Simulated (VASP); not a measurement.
**VASP inputs for CdO (rocksalt)**

INCAR

```
NELM = 120
LCHARG = .FALSE.
SIGMA = 0.02
LWAVE = .FALSE.
EDIFFG = -5E-3
ISIF = 3
NSW = 40
ENCUT = 600
LASPH = .TRUE.
LREAL = .FALSE.
NBANDS = 16
EDIFF = 1E-7
PREC = Accurate
ISMEAR = -1
IBRION = 2
GGA = PS
```

KPOINTS

```
KPOINTS created by Atomic Simulation Environment
0
Gamma
8 8 8
0 0 0
```

POSCAR

```
Cd O
 1.0000000000000000
    -0.0000000000000000    2.3840066795099033    2.3840066795099033
     2.3840066795099033    0.0000000000000000    2.3840066795099033
     2.3840066795099033    2.3840066795099033   -0.0000000000000000
 Cd  O
   1   1
Cartesian
  0.0000000000000000  0.0000000000000000  0.0000000000000000
  2.3840066795099033  2.3840066795099033  2.3840066795099033
```

VASP ran with the recommended PBE PAW datasets (18 valence electrons in the cell).

**Question.** Estimate the main results of this run.

**Answer.** relaxed cell vector lengths 3.327, 3.327, 3.327 Å; relaxed cell volume 26.03 Å³.
